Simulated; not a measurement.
# Ga started on a Ge site and Ga started on a Ge site, 4.71 Å apart on the ideal sites in diamond Ge, 64 atoms, charge 0

All numbers come from an electronic-structure code (PAW, plane waves, no spin–orbit coupling) at the single k point (¼, ¼, ¼) without its symmetry partners. The atoms were relaxed with PBEsol in a fixed cell; other functionals are single points on those atoms unless said otherwise. The valence top and gap of the host come from its small cell on a dense mesh, with the band extrema sought between the mesh points, lined up by the mean potential, PBEsol gap 0.00 eV, r²SCAN gap 0.35 eV.

Cell: a = 11.351 Å, b = 11.351 Å, c = 11.351 Å, α = 90.00°, β = 90.00°, γ = 90.00°.

Nearest atoms after relaxation, from the placed atom (for vacancies from the middle of the vacant sites): Ge at 2.41 Å, Ge at 2.42 Å, Ge at 2.45 Å, Ge at 2.46 Å.

Chemical potentials μ are those of reference phases of the elements at zero temperature by the same functional (the usual solids, diamond for C, grey Sn, and the molecules H2, N2, O2, F2, Cl2, Br2 and S8).

```csv
functional,E(defect) − E(host) − Σ nμ + q·E_VBM (eV),monopole (eV),alignment (eV),formation energy at E_F = VBM (eV),moment (μB),"wall time, shared host"
PBEsol,0.31,0.00,0.00,0.31,0 (no spin),31 s on NVIDIA H100 (relaxation)
r²SCAN,0.32,0.00,0.00,0.32,0 (no spin),16 s on NVIDIA H100
```

r²SCAN one-electron levels near the gap (the ten most localised at most), from the host's valence top:

```
level (eV)  spin  filling  atoms sharing it  element of the atom with most weight
     -0.27  both     1.99              58.4                                spread
     -0.16  both     0.01              56.4                                spread
```

The runs had no spin polarisation though PBEsol leaves holes or close levels at the Fermi level; a state of higher spin may be lower.

One k point and a cell of this size can leave errors of several tenths of an eV in such numbers.
